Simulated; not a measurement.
Theory: DFT PBE, scalar-relativistic, plane waves, PAW. Settings: cutoff 420 eV, Γ-centred meshes spaced at most about 0.3 Å⁻¹, and about 0.25 Å⁻¹ or finer for metals (2π included), Gaussian smearing. No spin polarisation.

Each guess is relaxed in cell and atoms at zero pressure, on a coarse mesh first where it starts far from rest and then on a converged one. The steps can't lower the symmetry of the start, but it can rise. Energies are static (0 K, no zero-point motion).

Two unrelaxed guesses for NaTi₂O₂:

A. (collinear spin from parallel moments)

```yaml
crystal:
  lattice:
    - [3.10791, 0.00000, 0.00000]
    - [-1.55396, 2.69153, 0.00000]
    - [0.00000, 0.00000, 8.42639]
  atoms:
    - { symbol: Na, position: [0.00000, 0.00000, 0.00000] }
    - { symbol: Ti, position: [0.66667, 0.33333, 0.29172] }
    - { symbol: Ti, position: [0.33333, 0.66667, 0.70828] }
    - { symbol: O, position: [0.66667, 0.33333, 0.87262] }
    - { symbol: O, position: [0.33333, 0.66667, 0.12738] }
```

B. (collinear spin from parallel moments)

```yaml
crystal:
  lattice:
    - [3.66684, 0.00000, 0.00000]
    - [0.00000, 3.66684, 0.00000]
    - [0.00000, 0.00000, 4.92717]
  atoms:
    - { symbol: Na, position: [0.00000, 0.00000, 0.00000] }
    - { symbol: Ti, position: [0.50000, 0.00000, 0.50000] }
    - { symbol: Ti, position: [0.00000, 0.50000, 0.50000] }
    - { symbol: O, position: [0.50000, 0.50000, 0.70532] }
    - { symbol: O, position: [0.50000, 0.50000, 0.29468] }
```

Problem. Where do they end, and which end is lower?

Solution. A ends lower, by 0.38 eV/atom. A: P-3m1 at 14.1 Å³/atom → P-3m1 at 12.2 Å³/atom; B: P4/mmm at 13.2 Å³/atom → P4/mmm at 14.2 Å³/atom. Counting O atoms around Na and Ti (those within 1.25 times the shortest such distance or 1.15 times the sum of covalent radii, 1.27 where that leaves under three; the shortest distance is added where it exceeds 1.18 times the sum of covalent radii), the end of A has Na 6, Ti 3 and the end of B has Na 8 from 3.0 Å, Ti 4. End of A. Conventional cell: a = 2.992 Å, c = 7.898 Å. Na has 6 O at 2.37 Å, 6 Na at 2.99 Å and 6 Ti at 3.26 Å; Ti has 3 O at 2.07 Å, 9 Ti at 2.94–2.99 Å and 3 Na at 3.26 Å; around O lie 3 Ti at 2.07 Å and 3 Na at 2.37 Å. End of B. Conventional cell: a = 3.502 Å, c = 5.799 Å. Around Na lie 8 O at 2.98 Å and 8 Ti at 3.39 Å; Ti is surrounded by 4 O at 2.15 Å, 4 Ti at 2.48 Å and 4 Na at 3.39 Å; O has 4 Ti at 2.15 Å, 1 O at 2.49 Å and 4 Na at 2.98 Å.

Ends held by symmetry can be saddle points. In P-3m1, P4/mmm an odd number of electrons in the primitive cell allows no gap without spin; a larger cell or a magnetic state could open one.
